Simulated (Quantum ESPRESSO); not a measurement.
# NiO (P-6m2) in Quantum ESPRESSO: further runs

The runs below take NiO through energy-loss spectrum, with PBEsol.

All numbers are computed with Quantum ESPRESSO 7.5; they aren't measurements. Logs are shortened: lines on timing, memory, paths and dates and some standing lists are left out, and cuts for length are marked.

## 1. The structure

It takes space group P-6m2 (No. 187, hexagonal). The conventional cell has a = 2.783 Å, b = 2.783 Å, c = 2.716 Å, α = 90.00°, β = 90.00°, γ = 120.00°. Ni (site symmetry -6m2) has 6 O at 2.10 Å as nearest neighbours. Around O (site symmetry -6m2) lie 6 Ni at 2.10 Å.

Measurements of this composition are mostly on another form, of space group No. 225.

## 2. Energy-loss spectrum, PBEsol

File pw.in:

```
&CONTROL
  calculation = 'scf'
  prefix = 'pwscf'
  outdir = './tmp'
  pseudo_dir = './pseudo'
  tprnfor = .true.
  tstress = .true.
  disk_io = 'low'
  verbosity = 'high'
/
&SYSTEM
  ibrav = 0
  nat = 2
  ntyp = 2
  ecutwfc = 45
  ecutrho = 360
  nbnd = 19
  occupations = 'smearing'
  smearing = 'fd'
  degauss = 0.00367493
/
&ELECTRONS
  conv_thr = 4d-10
  electron_maxstep = 120
  mixing_beta = 0.5
/
ATOMIC_SPECIES
Ni    58.6934 ni_pbesol_v1.4.uspp.F.UPF
O     15.9990 o_pbesol_v1.2.uspp.F.UPF
CELL_PARAMETERS angstrom
   2.7830607900    0.0000000000    0.0000000000
  -1.3915303900    2.4102013400    0.0000000000
   0.0000000000    0.0000000000    2.7161294400
ATOMIC_POSITIONS angstrom
Ni     0.0000000000    0.0000000000    0.0000000000
O      1.3915303967    0.8034004467    1.3580647200
K_POINTS automatic
6 6 6 0 0 1
```

File scf2.in:

```
&CONTROL
  calculation = 'scf'
  prefix = 'pwscf'
  outdir = './tmp'
  pseudo_dir = './pseudo'
  tprnfor = .true.
  tstress = .true.
  disk_io = 'low'
  verbosity = 'high'
/
&SYSTEM
  ibrav = 0
  nat = 2
  ntyp = 2
  ecutwfc = 45
  ecutrho = 360
  nbnd = 19
  occupations = 'smearing'
  smearing = 'fd'
  degauss = 0.00367493
/
&ELECTRONS
  conv_thr = 1d-11
  electron_maxstep = 120
  mixing_beta = 0.5
  startingpot = 'file'
  startingwfc = 'file'
/
ATOMIC_SPECIES
Ni    58.6934 ni_pbesol_v1.4.uspp.F.UPF
O     15.9990 o_pbesol_v1.2.uspp.F.UPF
CELL_PARAMETERS angstrom
   2.7830607900    0.0000000000    0.0000000000
  -1.3915303900    2.4102013400    0.0000000000
   0.0000000000    0.0000000000    2.7161294400
ATOMIC_POSITIONS angstrom
Ni     0.0000000000    0.0000000000    0.0000000000
O      1.3915303967    0.8034004467    1.3580647200
K_POINTS automatic
6 6 6 0 0 1
```

File eels.in:

```
&LR_INPUT
  prefix = 'pwscf'
  outdir = './tmp'
  restart_step = 5000
  restart = .false.
/
&LR_CONTROL
  calculator = 'lanczos'
  approximation = 'TDDFT'
  q1 = 0.07671909156
  q2 = 0.07671909156
  q3 = 0.07671909156
  itermax = 400
/
```

File spectrum.in:

```
&LR_INPUT
  prefix = 'pwscf'
  outdir = './tmp'
  eels = .true.
  itermax0 = 400
  itermax = 20000
  extrapolation = 'osc'
  epsil = 0.02
  units = 1
  start = 0
  end = 40
  increment = 0.2
/
```

File spectrum_short.in:

```
&LR_INPUT
  prefix = 'pwscf'
  outdir = './tmp'
  eels = .true.
  itermax0 = 266
  itermax = 20000
  extrapolation = 'osc'
  epsil = 0.02
  units = 1
  start = 0
  end = 40
  increment = 0.2
/
```

Potentials or basis: GBRV 1.5 PBEsol.

Started as:

```sh
$ OMP_NUM_THREADS=1 pw.x -in pw.in > pw.out
$ OMP_NUM_THREADS=1 pw.x -in scf2.in > scf2.out
$ OMP_NUM_THREADS=1 turbo_eels.x -in eels.in > eels.out
$ OMP_NUM_THREADS=1 turbo_spectrum.x -in spectrum.in > spectrum.out
$ OMP_NUM_THREADS=1 turbo_spectrum.x -in spectrum_short.in > spectrum_short.out
```

pw.out:

```text
This program is part of the open-source Quantum ESPRESSO suite
     for quantum simulation of materials; please cite
[... 9 lines left out ...]
     --------------------
     sticks:   dense  smooth     PW     G-vecs:    dense   smooth      PW
     Sum         685     349    109                14131     5013     901

     Using Slab Decomposition

     bravais-lattice index     =            0
     lattice parameter (alat)  =       5.2592  a.u.
     unit-cell volume          =     122.9485 (a.u.)^3
     number of atoms/cell      =            2
     number of atomic types    =            2
     number of electrons       =        24.00
     number of Kohn-Sham states=           19
     kinetic-energy cutoff     =      45.0000  Ry
     charge density cutoff     =     360.0000  Ry
     scf convergence threshold =      4.0E-10
     mixing beta               =       0.5000
     number of iterations used =            8  plain     mixing
     Exchange-correlation= SLA  PW   PSX  PSC
                           (   1   4  10   8   0   0   0)

     celldm(1)=   5.259223  celldm(2)=   0.000000  celldm(3)=   0.000000
     celldm(4)=   0.000000  celldm(5)=   0.000000  celldm(6)=   0.000000

     crystal axes: (cart. coord. in units of alat)
               a(1) = (   1.000000   0.000000   0.000000 )
               a(2) = (  -0.500000   0.866025   0.000000 )
               a(3) = (   0.000000   0.000000   0.975950 )

     reciprocal axes: (cart. coord. in units 2 pi/alat)
               b(1) = (  1.000000  0.577350 -0.000000 )
               b(2) = (  0.000000  1.154701  0.000000 )
               b(3) = (  0.000000 -0.000000  1.024642 )

     PseudoPot. # 1 for Ni read from file:
     ni_pbesol_v1.4.uspp.F.UPF
     Pseudo is Ultrasoft + core correction, Zval = 18.0
     Generated by new atomic code, or converted to UPF format
     Using radial grid of  865 points,  6 beta functions with:
                l(1) =   0
                l(2) =   0
                l(3) =   1
                l(4) =   1
                l(5) =   2
                l(6) =   2
     Q(r) pseudized with 10 coefficients,  rinner =    0.980   0.980   0.980
                                                       0.980   0.980

     PseudoPot. # 2 for O  read from file:
     o_pbesol_v1.2.uspp.F.UPF
     Pseudo is Ultrasoft + core correction, Zval =  6.0
     Generated by new atomic code, or converted to UPF format
     Using radial grid of  737 points,  5 beta functions with:
                l(1) =   0
                l(2) =   0
                l(3) =   1
                l(4) =   1
                l(5) =   2
     Q(r) pseudized with  8 coefficients,  rinner =    0.900   0.900   0.900
                                                       0.900   0.900

     atomic species   valence    mass     pseudopotential
     Ni               18.00    58.69340     Ni( 1.00)
     O                 6.00    15.99900     O ( 1.00)

     12 Sym. Ops. (no inversion) found

                                    s                        frac. trans.

      isym =  1     identity

 cryst.   s( 1) = (     1          0          0      )
                  (     0          1          0      )
                  (     0          0          1      )

 cart.    s( 1) = (  1.0000000 -0.0000000  0.0000000 )
                  (  0.0000000  1.0000000  0.0000000 )
                  (  0.0000000  0.0000000  1.0000000 )

      isym =  2     180 deg rotation - cart. axis [0,1,0]

 cryst.   s( 2) = (    -1          0          0      )
                  (     1          1          0      )
                  (     0          0         -1      )

 cart.    s( 2) = ( -1.0000000  0.0000000  0.0000000 )
                  (  0.0000000  1.0000000  0.0000000 )
                  (  0.0000000  0.0000000 -1.0000000 )

      isym =  3     120 deg rotation - cryst. axis [0,0,1]

[... 56 lines left out ...]
                  (  0.0000000  0.0000000  1.0000000 )
[... 7 lines left out ...]
 cart.    s( 9) = ( -0.5000000  0.8660254  0.0000000 )
                  ( -0.8660254 -0.5000000  0.0000000 )
                  (  0.0000000  0.0000000 -1.0000000 )

      isym = 10     inv.  60 deg rotation - cryst. axis [0,0,-1]

 cryst.   s(10) = (     0          1          0      )
                  (    -1         -1          0      )
                  (     0          0         -1      )

 cart.    s(10) = ( -0.5000000 -0.8660254  0.0000000 )
                  (  0.8660254 -0.5000000  0.0000000 )
                  (  0.0000000  0.0000000 -1.0000000 )
[... 17 lines left out ...]
 cart.    s(12) = (  0.5000000 -0.8660254  0.0000000 )
                  ( -0.8660254 -0.5000000  0.0000000 )
                  (  0.0000000  0.0000000  1.0000000 )

   Cartesian axes

     site n.     atom                  positions (alat units)
         1        Ni     tau(   1) = (   0.0000000   0.0000000   0.0000000  )
         2        O      tau(   2) = (   0.5000000   0.2886751   0.4879752  )

   Crystallographic axes

     site n.     atom                  positions (cryst. coord.)
         1        Ni     tau(   1) = (  0.0000000  0.0000000  0.0000000  )
         2        O      tau(   2) = (  0.6666667  0.3333333  0.5000000  )

     number of k points=    21  Fermi-Dirac smearing, width (Ry)=  0.0037
                       cart. coord. in units 2pi/alat
        k(    1) = (   0.0000000   0.0000000   0.0853868), wk =   0.0185185
        k(    2) = (   0.0000000   0.0000000   0.2561605), wk =   0.0185185
        k(    3) = (   0.0000000   0.0000000   0.4269342), wk =   0.0185185
        k(    4) = (   0.0000000   0.1924501   0.0853868), wk =   0.1111111
        k(    5) = (   0.0000000   0.1924501   0.2561605), wk =   0.1111111
        k(    6) = (   0.0000000   0.1924501   0.4269342), wk =   0.1111111
[... 13 lines left out ...]
        k(   20) = (   0.3333333   0.5773503   0.2561605), wk =   0.0370370
        k(   21) = (   0.3333333   0.5773503   0.4269342), wk =   0.0370370

                       cryst. coord.
        k(    1) = (   0.0000000   0.0000000   0.0833333), wk =   0.0185185
        k(    2) = (   0.0000000   0.0000000   0.2500000), wk =   0.0185185
        k(    3) = (   0.0000000   0.0000000   0.4166667), wk =   0.0185185
        k(    4) = (   0.0000000   0.1666667   0.0833333), wk =   0.1111111
        k(    5) = (   0.0000000   0.1666667   0.2500000), wk =   0.1111111
        k(    6) = (   0.0000000   0.1666667   0.4166667), wk =   0.1111111
[... 13 lines left out ...]
        k(   20) = (   0.3333333   0.3333333   0.2500000), wk =   0.0370370
        k(   21) = (   0.3333333   0.3333333   0.4166667), wk =   0.0370370

     Dense  grid:    14131 G-vectors     FFT dimensions: (  32,  32,  32)

     Smooth grid:     5013 G-vectors     FFT dimensions: (  24,  24,  24)

     Check: negative core charge=   -0.000006

     Initial potential from superposition of free atoms

     starting charge      22.0000, renormalised to      24.0000
     Starting wfcs are   17 randomized atomic wfcs +    2 random wfcs

     Self-consistent Calculation

     iteration #  1     ecut=    45.00 Ry     beta= 0.50
     Davidson diagonalization with overlap

---- Real-time Memory Report at c_bands before calling an iterative solver
            66 MiB given to the printing process from OS
            15 MiB allocation reported by mallinfo(arena+hblkhd)
------------------
     ethr =  1.00E-02,  avg # of iterations =  5.0
[... 163 lines left out ...]
---- Real-time Memory Report at c_bands before calling an iterative solver
            94 MiB given to the printing process from OS
            40 MiB allocation reported by mallinfo(arena+hblkhd)
------------------
     ethr =  1.91E-12,  avg # of iterations =  1.4

     End of self-consistent calculation

          k = 0.0000 0.0000 0.0854 (   629 PWs)   bands (ev):

   -88.9753 -49.6503 -49.4516 -49.4516  -6.3603   9.5450   9.8331   9.8331
    11.3423  12.7446  12.7446  13.9540  13.9540  15.5183  28.6343  31.0421
    31.0421  33.2106  35.6499
[... 221 lines left out ...]
     occupation numbers
     1.0000   1.0000   1.0000   1.0000   1.0000   1.0000   1.0000   1.0000
     1.0000   1.0000   1.0000   0.0084   0.0000   0.0000   0.0000   0.0000
     0.0000   0.0000   0.0000

     the Fermi energy is    13.8771 ev

!    total energy              =    -375.21538484 Ry
     estimated scf accuracy    <          1.3E-12 Ry
     smearing contrib. (-TS)   =      -0.00117556 Ry
     internal energy E=F+TS    =    -375.21420927 Ry

     The total energy is F=E-TS. E is the sum of the following terms:
     one-electron contribution =    -219.02980690 Ry
     hartree contribution      =     123.92704958 Ry
     xc contribution           =     -42.28780597 Ry
     ewald contribution        =    -237.82364598 Ry

     convergence has been achieved in  15 iterations

     Forces acting on atoms (cartesian axes, Ry/au):

     atom    1 type  1   force =     0.00000000    0.00000000    0.00000000
     atom    2 type  2   force =     0.00000000    0.00000000    0.00000000
     The non-local contrib.  to forces
     atom    1 type  1   force =     0.00000000    0.00000000    0.00000000
     atom    2 type  2   force =     0.00000000    0.00000000    0.00000000
     The ionic contribution  to forces
     atom    1 type  1   force =     0.00000004    0.00000003    0.00000000
     atom    2 type  2   force =    -0.00000004   -0.00000003   -0.00000000
     The local contribution  to forces
     atom    1 type  1   force =     0.00000000    0.00000000   -0.00000000
     atom    2 type  2   force =    -0.00000000   -0.00000000    0.00000000
     The core correction contribution to forces
     atom    1 type  1   force =    -0.00000000   -0.00000000    0.00000000
     atom    2 type  2   force =    -0.00000000   -0.00000000    0.00000000
     The Hubbard contrib.    to forces
     atom    1 type  1   force =     0.00000000    0.00000000    0.00000000
     atom    2 type  2   force =     0.00000000    0.00000000    0.00000000
     The SCF correction term to forces
     atom    1 type  1   force =    -0.00000000   -0.00000000   -0.00000000
     atom    2 type  2   force =    -0.00000000    0.00000000   -0.00000000

     Total force =     0.000000     Total SCF correction =     0.000000

     Computing stress (Cartesian axis) and pressure

          total   stress  (Ry/bohr**3)                   (kbar)     P=     -108.22
  -0.00063201   0.00000000   0.00000000          -92.97        0.00        0.00
   0.00000000  -0.00063201   0.00000000            0.00      -92.97        0.00
   0.00000000   0.00000000  -0.00094292            0.00        0.00     -138.71

     kinetic stress (kbar)  48841.75     -0.00      0.00
                               -0.00  48841.75      0.00
                                0.00      0.00  48055.89

     local   stress (kbar)  -1444.32     -0.00     -0.00
                               -0.00  -1444.32     -0.00
                               -0.00     -0.00 -14900.69

     nonloc. stress (kbar)  18650.88     -0.00      0.00
                               -0.00  18650.88      0.00
                                0.00     -0.00  18471.13

     hartree stress (kbar)  47773.29      0.00     -0.00
                                0.00  47773.29      0.00
                               -0.00      0.00  52729.36

     exc-cor stress (kbar) -13456.36      0.00     -0.00
                                0.00 -13456.36      0.00
                               -0.00      0.00 -13453.52

     corecor stress (kbar)  -2469.90     -0.00      0.00
                               -0.00  -2469.90      0.00
                                0.00      0.00  -2466.86

     ewald   stress (kbar) -97988.33     -0.00     -0.00
                               -0.00 -97988.33     -0.00
                               -0.00     -0.00 -88574.02

     hubbard stress (kbar)      0.00      0.00      0.00
                                0.00      0.00      0.00
                                0.00      0.00      0.00

     DFT-D   stress (kbar)      0.00      0.00      0.00
                                0.00      0.00      0.00
                                0.00      0.00      0.00

     XDM     stress (kbar)      0.00      0.00      0.00
                                0.00      0.00      0.00
                                0.00      0.00      0.00

     dft-nl  stress (kbar)      0.00      0.00      0.00
                                0.00      0.00      0.00
                                0.00      0.00      0.00

     TS-vdW  stress (kbar)      0.00      0.00      0.00
                                0.00      0.00      0.00
                                0.00      0.00      0.00

     MDB     stress (kbar)      0.00      0.00      0.00
                                0.00      0.00      0.00
                                0.00      0.00      0.00

     3D-RISM stress (kbar)      0.00      0.00      0.00
                                0.00      0.00      0.00
                                0.00      0.00      0.00

=------------------------------------------------------------------------------=
   JOB DONE.
=------------------------------------------------------------------------------=
```

Wall time 9.8 min (1 thread of Arm Neoverse V2, shared host); peak memory 0.48 GiB.

Results:

| Quantity | Value |
| --- | --- |
| Free energy | -5105.0654 eV |
| Pressure | -10.8 GPa |
| Band gap on the k mesh | none (metal or under the smearing width) |
| Peak of the energy-loss function | 24.6 eV |

Energy-loss function at q = [0.17321, 0.17321, 0.17321] (Å⁻¹, cartesian):
```json
{"energy (eV)": "0.0", "loss": "0.000"}
{"energy (eV)": "1.8", "loss": "0.016"}
{"energy (eV)": "3.4", "loss": "0.156"}
{"energy (eV)": "5.2", "loss": "0.252"}
{"energy (eV)": "7.0", "loss": "0.343"}
{"energy (eV)": "8.6", "loss": "0.406"}
{"energy (eV)": "10.4", "loss": "0.348"}
{"energy (eV)": "12.2", "loss": "0.271"}
{"energy (eV)": "13.8", "loss": "0.290"}
{"energy (eV)": "15.6", "loss": "0.399"}
{"energy (eV)": "17.4", "loss": "0.507"}
{"energy (eV)": "19.0", "loss": "0.563"}
{"energy (eV)": "20.8", "loss": "0.691"}
{"energy (eV)": "22.4", "loss": "0.907"}
{"energy (eV)": "24.2", "loss": "1.074"}
{"energy (eV)": "26.0", "loss": "1.024"}
{"energy (eV)": "27.6", "loss": "0.882"}
{"energy (eV)": "29.4", "loss": "0.731"}
{"energy (eV)": "31.2", "loss": "0.655"}
{"energy (eV)": "32.8", "loss": "0.628"}
{"energy (eV)": "34.6", "loss": "0.659"}
{"energy (eV)": "36.4", "loss": "0.777"}
{"energy (eV)": "38.0", "loss": "0.779"}
{"energy (eV)": "39.8", "loss": "0.646"}
```

Caveat: the k mesh is coarse (spacing up to 0.43 Å⁻¹), so the values aren't converged; the wave vector is under the mesh spacing, so the intraband response is poorly sampled; the Lanczos chain is short for so many electrons, so humps in the spectrum may be artefacts; the run has no spin polarisation; semilocal functionals often make such compounds metallic where correlation or magnetic order opens a gap, which also shifts bond lengths. Spin polarisation is off, so any magnetic state and its effect on volume and gap are missing.

(Continued in part 2 of 2.)
